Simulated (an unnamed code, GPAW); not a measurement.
## A script for CdIBr (PBE in single-zeta orbitals)

These are simulated results from GPAW 26.7.0, not measurements. The cell was built from a prototype and was relaxed with r2SCAN in plane waves (unnamed code). It may be hypothetical. It is a single sheet, repeated along a and b, with vacuum along c. All runs are without spin polarisation.

In-plane lattice: a = 4.164 Å, b = 4.164 Å, γ = 120.0°; thickness between the outer nuclei 3.26 Å. Cd has 3 Br at 2.83 Å and 3 I at 2.98 Å; Br has 3 Cd at 2.83 Å; I has 3 Cd at 2.98 Å.

The basis is minimal: single zeta, one radial function for each shell that the log's basis lists. It describes the filled bands fairly and the empty ones poorly.

Input script:

```python
import json
from ase import Atoms
from gpaw import GPAW, PW, FermiDirac

atoms = Atoms(['Cd', 'Br', 'I'],
              cell=[[4.164322, 0.0, -0.0], [-2.082161, 3.606408, -0.0], [-0.0, -0.0, 30.305315]],
              scaled_positions=[[0.0, -0.0, 0.299809], [0.333333, 0.666667, 0.349354], [0.666667, 0.333333, 0.24177]],
              pbc=True)
calc = GPAW(mode='lcao', basis='sz(dzp)', h=0.2, xc='PBE', kpts={'size': (6, 6, 1), 'gamma': True},
            occupations=FermiDirac(0.02), maxiter=100, legacy_gpaw=True, txt='gpaw.txt')
atoms.calc = calc
res = {'energy': atoms.get_potential_energy(force_consistent=True)}
res['electrons'] = calc.get_number_of_electrons()
res['k'] = calc.get_ibz_k_points().tolist()
res['levels'] = [calc.get_eigenvalues(kpt=i).tolist() for i in range(len(res['k']))]
points = [[0.0, 0.0, 0.0], [0.5, 0.0, 0.0], [0.333333, 0.333333, 0.0]]
bands = calc.fixed_density(kpts=points, symmetry='off', txt='bands.txt')
res['points'] = [bands.get_eigenvalues(kpt=i).tolist() for i in range(len(points))]
json.dump(res, open('results.json', 'w'))
print('free energy (eV):', round(res['energy'], 5))
```

Command: `python run.py`.

The log gpaw.txt, trimmed of paths, versions and times, then the last line on the terminal. An iter line gives the energy in eV and the logarithms of the changes of orbitals (plane waves alone) and density (c: converged):

```
___ ___ ___ _ _ _
 |   |   |_  | | | |

 | | | | | . | | | |

 |__ |  _|___|_____|  26.7.0
 |___|_|

Input parameters:
  basis: sz(dzp)
  h: 0.2
  kpts: {gamma: True,
         size: (6, 6, 1)}
  maxiter: 100
  mode: lcao
  occupations: {fixmagmom: False,
                name: fermi-dirac,
                width: 0.02}
  xc: PBE

System changes: positions, numbers, cell, pbc, initial_charges, initial_magmoms

Initialize ...

species:
  Cd:
    name:    Cadmium
    Z:       48.0
    valence: 12
    core:    36
    charge:  0.0  # [|e|]
    compensation charges:
      type: gauss
      rc: 0.38  # [Å]
      lmax: 2
    cutoffs:
      filter: 2.12  # [Å]
      core: 2.62  # [Å]
    projectors
    | kind |    occ | energy [eV] | rcut [Å] |

    |------|--------|-------------|----------|

    |   5s |  2.000 |      -5.655 |    1.191 |

    |   5p |  0.000 |      -1.186 |    1.228 |

    |   4d | 10.000 |     -11.739 |    1.164 |

    |    s |        |      21.556 |    1.191 |

    |    p |        |      26.026 |    1.228 |

    |    d |        |      15.473 |    1.164 |

    LCAO basis set for Cd:
      Name: sz(dzp)
      Number of radial functions: 3
      Number of spherical harmonics: 9
        l=0, rc=8.5781 Bohr: 5s-sz confined orbital
        l=1, rc=12.6406 Bohr: 5p-sz confined orbital
        l=2, rc=4.9062 Bohr: 4d-sz confined orbital
      Number of RI-basis functions 0

  Br:
    name:    Bromine
    Z:       35.0
    valence: 7
    core:    28
    charge:  0.0  # [|e|]
    compensation charges:
      type: gauss
      rc: 0.35  # [Å]
      lmax: 2
    cutoffs:
      filter: 1.98  # [Å]
      core: 2.38  # [Å]
    projectors
    | kind |    occ | energy [eV] | rcut [Å] |

    |------|--------|-------------|----------|

    |   4s |  2.000 |     -20.121 |    1.111 |

    |   4p |  5.000 |      -7.861 |    1.111 |

    |    s |        |       7.091 |    1.111 |

    |    p |        |      19.351 |    1.111 |

    |    d |        |       0.000 |    1.111 |

    LCAO basis set for Br:
      Name: sz(dzp)
      Number of radial functions: 2
      Number of spherical harmonics: 4
        l=0, rc=5.3594 Bohr: 4s-sz confined orbital
        l=1, rc=6.8125 Bohr: 4p-sz confined orbital
      Number of RI-basis functions 0

  I:
    name:    Iodine
    Z:       53.0
    valence: 7
    core:    46
    charge:  0.0  # [|e|]
    compensation charges:
      type: gauss
      rc: 0.37  # [Å]
      lmax: 2
    cutoffs:
      filter: 2.06  # [Å]
      core: 2.90  # [Å]
    projectors
    | kind |    occ | energy [eV] | rcut [Å] |

    |------|--------|-------------|----------|

    |   5s |  2.000 |     -17.382 |    1.164 |

    |   5p |  5.000 |      -7.088 |    1.164 |

    |    s |        |       9.829 |    1.164 |

    |    p |        |      20.123 |    1.164 |

    |    d |        |       0.000 |    1.164 |

    LCAO basis set for I:
      Name: sz(dzp)
      Number of radial functions: 2
      Number of spherical harmonics: 4
        l=0, rc=5.8750 Bohr: 5s-sz confined orbital
        l=1, rc=7.5156 Bohr: 5p-sz confined orbital
      Number of RI-basis functions 0

Reference energy: -416616.161732  # eV

Spin-paired calculation

Convergence criteria:
 Maximum [total energy] change in last 3 cyles: 0.0005 eV / valence electron
 Maximum integral of absolute [dens]ity change: 0.0001 electrons / valence electron
 Maximum integral of absolute [eigenst]ate change: 4e-08 eV^2 / valence electron
 Maximum number of scf [iter]ations: 100
 (Square brackets indicate name in SCF output, whereas a 'c' in
 the SCF output indicates the quantity has converged.)

Symmetries present (total): 1

  ( 1  0  0)
  ( 0  1  0)
  ( 0  0  1)

36 k-points: 6 x 6 x 1 Monkhorst-Pack grid + [1/12,1/12,0.000000]
20 k-points in the irreducible part of the Brillouin zone
       k-points in crystal coordinates                weights
   0:     0.00000000    0.00000000    0.00000000          1/36
   1:     0.00000000    0.16666667    0.00000000          2/36
   2:     0.00000000    0.33333333    0.00000000          2/36
   3:     0.00000000    0.50000000    0.00000000          1/36
   4:     0.16666667   -0.33333333    0.00000000          2/36
   5:     0.16666667   -0.16666667    0.00000000          2/36
   6:     0.16666667    0.00000000    0.00000000          2/36
   7:     0.16666667    0.16666667    0.00000000          2/36
   8:     0.16666667    0.33333333    0.00000000          2/36
   9:     0.16666667    0.50000000    0.00000000          2/36
          ...
  19:     0.50000000    0.50000000    0.00000000          1/36

Wave functions: LCAO
  Diagonalizer: Serial LAPACK
  Atomic Correction: dense with blas
  Data-type: complex

Occupation numbers: Fermi-Dirac:
  width: 0.0200  # eV

Eigensolver
   LCAO using direct dense diagonalizer

Densities:
  Coarse grid: 20*20*152 grid
  Fine grid: 40*40*304 grid
  Total Charge: 0.000000

Density mixing:
  Method: separate
  Backend: msr1
  Linear mixing parameter: 0.05
  old densities: 10
  Width of damping distribution: 1.1
  Damping of long wavelength oscillations: 20

Hamiltonian:
  XC and Coulomb potentials evaluated on a 40*40*304 grid
  Using the PBE Exchange-Correlation functional
  Interpolation: tri-quintic (5. degree polynomial)
  Poisson solver: FastPoissonSolver using
    Stencil: 8*3+1=25 point O(h^6) finite-difference Laplacian
    FFT axes: [np.int64(0), np.int64(1), np.int64(2)]
    FST axes: []

XC parameters: PBE with 2 nearest neighbor stencil

Total number of cores used: 1

Number of atoms: 3
Number of atomic orbitals: 17
Number of bands in calculation: 17
Number of valence electrons: 26
Bands to converge: occupied
Positions:
   0 Cd     0.000000    0.000000    9.085806    ( 0.0000,  0.0000,  0.0000)
   1 Br    -0.000002    2.404273   10.587283    ( 0.0000,  0.0000,  0.0000)
   2 I      2.082163    1.202135    7.326916    ( 0.0000,  0.0000,  0.0000)

Unit cell:
           periodic     x           y           z      points  spacing
  1. axis:    yes    4.164322    0.000000   -0.000000    20     0.1803
  2. axis:    yes   -2.082161    3.606408   -0.000000    20     0.1803
  3. axis:    yes   -0.000000   -0.000000   30.305315   152     0.1994

  Lengths:   4.164322   4.164321  30.305315
  Angles:   90.000000  90.000000 120.000004

Effective grid spacing dv^(1/3) = 0.1956

iter:   1    -4.692078        c
iter:   2    -4.637990        c -1.30
iter:   3    -4.371865        c -1.33
iter:   4    -4.365088        c -2.05
iter:   5    -4.364252c       c -2.47
iter:   6    -4.364218c       c -3.35
iter:   7    -4.364205c       c -3.52
iter:   8    -4.364205c       c -4.79c

Converged after 8 iterations.

Energy contributions relative to reference atoms: (reference = -416616.161732)

Kinetic:        +56.724627
Potential:      -49.822439
External:        +0.000000
XC:             -11.327464
Entropy (-ST):   -0.000000
Local:           +0.061071
SIC:             +0.000000
--------------------------
Free energy:     -4.364205
Extrapolated:    -4.364205

Showing only first 2 kpts
 Kpt  Band  Eigenvalues  Occupancy
  0    11     -4.64894    2.00000
  0    12     -4.64864    2.00000
  0    13     -1.83455    0.00000
  0    14      0.54516    0.00000

  1    11     -5.39464    2.00000
  1    12     -4.77215    2.00000
  1    13     -1.36358    0.00000
  1    14      1.21853    0.00000

Fermi level: -2.25218

Gap: 2.814 eV
Transition (v -> c):
  (s=0, k=0, n=12, [0.00, 0.00, 0.00]) -> (s=0, k=0, n=13, [0.00, 0.00, 0.00])
No difference between direct/indirect transitions

free energy (eV): -4.3642
```

The gap in the log is over the mesh alone; results.json adds the listed points. PBE in single-zeta orbitals gives a gap of 2.81 eV. On the same cell, plane-wave PBE (unnamed code, 12×12×1 k points and the special points) gives a gap of 2.60 eV and r2SCAN a gap of 3.14 eV; on shared hosts these took about 31 and 75 core-seconds on the 3-atom cell. Spin-orbit coupling, left out in all these runs, can cut or reorder the gap by tenths of an eV, up to about 1 eV with Pb or Bi.

Spin-orbit coupling is left out, which matters wherever the heavy atoms make up the band edges.
